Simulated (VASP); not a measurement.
# SiS: atomisation energy

SiS, molecule in box, 2 atoms in the cell. LDA; PAW potentials Si, S_h (LDA set).

Vacuum between images (Å): 10; Box of the free atom (Å): 12; Starting geometry: molecule relaxed first with the same functional.

## Input

INCAR.step1:
```
  PREC = Accurate
  ENCUT = 600
  EDIFF = 1E-6
  ISMEAR = 0
  SIGMA = 0.002
  LREAL = False
  LASPH = True
  ALGO = All
  NELM = 300
  LWAVE = False
  LCHARG = False
  GGA = CA
  ISYM = 0
  ISPIN = 2
  MAGMOM = 2
  ISEARCH = 1
  LMAXMIX = 4
  NBANDS = 8
```

INCAR.step2, as INCAR.step1 but for:
```
- NBANDS = 8
+ NBANDS = 9
```

INCAR.step3:
```
  PREC = Accurate
  ENCUT = 600
  EDIFF = 1E-6
  ISMEAR = 0
  SIGMA = 0.01
  LREAL = False
  LASPH = True
  ALGO = Normal
  NELM = 120
  LWAVE = False
  LCHARG = False
  GGA = CA
  ISYM = 0
  IBRION = 2
  NSW = 40
  EDIFFG = -0.01
```

KPOINTS:
```
Automatic mesh
0
Gamma
  1 1 1
  0 0 0
```

POSCAR.step1:
```
Si
1.0
   12.0000000000      0.0000000000      0.0000000000
    0.0000000000     12.4000000000      0.0000000000
    0.0000000000      0.0000000000     12.8000000000
Si
1
Direct
    0.5000000000      0.5000000000      0.5000000000
```

POSCAR.step2:
```
S
1.0
   12.0000000000      0.0000000000      0.0000000000
    0.0000000000     12.4000000000      0.0000000000
    0.0000000000      0.0000000000     12.8000000000
S
1
Direct
    0.5000000000      0.5000000000      0.5000000000
```

POSCAR.step3:
```
SiS
1.0
   11.9300000000      0.0000000000      0.0000000000
    0.0000000000     11.9300000000      0.0000000000
    0.0000000000      0.0000000000     11.9300000000
Si S
1 1
Direct
    0.5000000000      0.5000000000      0.4190421974
    0.5000000000      0.5000000000      0.5809578026
```

Commands (each step's output is kept before the next begins):
```
cat potpaw_LDA.64/Si/POTCAR > POTCAR
cp INCAR.step1 INCAR
cp POSCAR.step1 POSCAR
mpirun -np 4 vasp_gam > vasp.out
cat potpaw_LDA.64/S_h/POTCAR > POTCAR
rm WAVECAR CHG
cp INCAR.step2 INCAR
cp POSCAR.step2 POSCAR
mpirun -np 4 vasp_gam > vasp.out
cat potpaw_LDA.64/Si/POTCAR potpaw_LDA.64/S_h/POTCAR > POTCAR
rm WAVECAR CHG
cp INCAR.step3 INCAR
cp POSCAR.step3 POSCAR
mpirun -np 4 vasp_gam > vasp.out
```

## Result

- Atomisation energy (eV): 7.44
- Shortest bond (Å): 1.934

Free atoms:

| atom | energy (eV) | moment (muB) |
|---|---|---|
| Si | -0.612 | 2.0 |
| S | -0.718 | 2.0 |

VASP 6.6.1 took 192 s on 4 cores (Intel Xeon 6975P-C (Granite Rapids)), a shared host.
